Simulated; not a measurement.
# NbGa3: the cost of one run

Program: an electronic-structure code. Level of theory: DFT PBE, plane waves, PAW, scalar-relativistic, no spin polarisation. These are calculated values, not measurements.

## 1. The starting structure

The cell holds 16 atoms (Ga12Nb4): a = 3.586 Å, b = 3.855 Å, c = 24.220 Å, α = 90.00°, β = 90.00°, γ = 88.05°.

Coordinates:

```xyz
16
Lattice="3.5861 0.0000 0.0000 0.1309 -3.8526 0.0000 0.0000 0.0000 24.2199" Properties=species:S:1:pos:R:3 pbc="T T T"
Ga    2.4932   -2.3038    1.0552
Ga    0.3287   -0.7532    5.3636
Ga    2.6407   -2.1984    9.5853
Ga    0.9702   -0.2477   13.8933
Nb    0.2061   -0.4296    1.0632
Nb    2.3603   -2.2341    5.6813
Nb    0.6908   -0.3410    9.6951
Nb    2.6500   -2.2063   13.6744
Ga    2.5151   -0.0821    3.2303
Ga    0.7135   -2.4704    7.3909
Ga    2.5092   -0.5342   11.6297
Ga    0.8215   -2.0727   15.9312
Ga    0.8970   -2.4393    3.1654
Ga    2.1771   -0.1853    7.3510
Ga    0.8311   -2.4458   11.6035
Ga    2.5208   -0.5986   15.9723
```

## 2. Molecular dynamics

input.yaml reads:

```yaml
crystal:
  lattice:
    - [3.58612, 0.0, 0.0]
    - [0.130873, -3.852647, 0.0]
    - [0.0, 0.0, 24.219931]
  atoms:
    - { symbol: Ga, position: [0.673417, 0.597986, 0.043568] }
    - { symbol: Ga, position: [0.08451, 0.195511, 0.221454] }
    - { symbol: Ga, position: [0.71554, 0.570618, 0.395759] }
    - { symbol: Ga, position: [0.268202, 0.064305, 0.573629] }
    - { symbol: Nb, position: [0.053401, 0.111514, 0.043898] }
    - { symbol: Nb, position: [0.637006, 0.579882, 0.234572] }
    - { symbol: Nb, position: [0.189391, 0.088508, 0.400294] }
    - { symbol: Nb, position: [0.718054, 0.57266, 0.564593] }
    - { symbol: Ga, position: [0.700577, 0.021309, 0.133375] }
    - { symbol: Ga, position: [0.175572, 0.641226, 0.305157] }
    - { symbol: Ga, position: [0.694625, 0.138647, 0.48017] }
    - { symbol: Ga, position: [0.20944, 0.537982, 0.657773] }
    - { symbol: Ga, position: [0.227023, 0.633143, 0.130696] }
    - { symbol: Ga, position: [0.605349, 0.048089, 0.303512] }
    - { symbol: Ga, position: [0.208575, 0.634845, 0.47909] }
    - { symbol: Ga, position: [0.697271, 0.155376, 0.65947] }
kpoints:
  mp_grid: { grid: [4, 4, 1] }
magnetization:
  spin_polarized: false
scf:
  occupations: { method: fermi_dirac, width: 0.05 }
hamiltonian:
  pseudopotentials: { kind: paw }
  xc: pbe
basis:
  ecutwfc: 420
md:
  timestep: 0.5
  n_steps: 40
  ensemble: nvt_nose_hoover
  temperature: 900.0
  initial_velocities: maxwell_boltzmann
  seed: 523976
```

Run with:

```console
dft run input.yaml --threads 2 --pin off --max-ram 2560MiB --backend cpu --events-out ev --progress --plain --runs-dir out
```

What time and memory should one allow on 2 threads of an Arm CPU, shared host?

About 18 min, with a peak of 1.2 GiB.
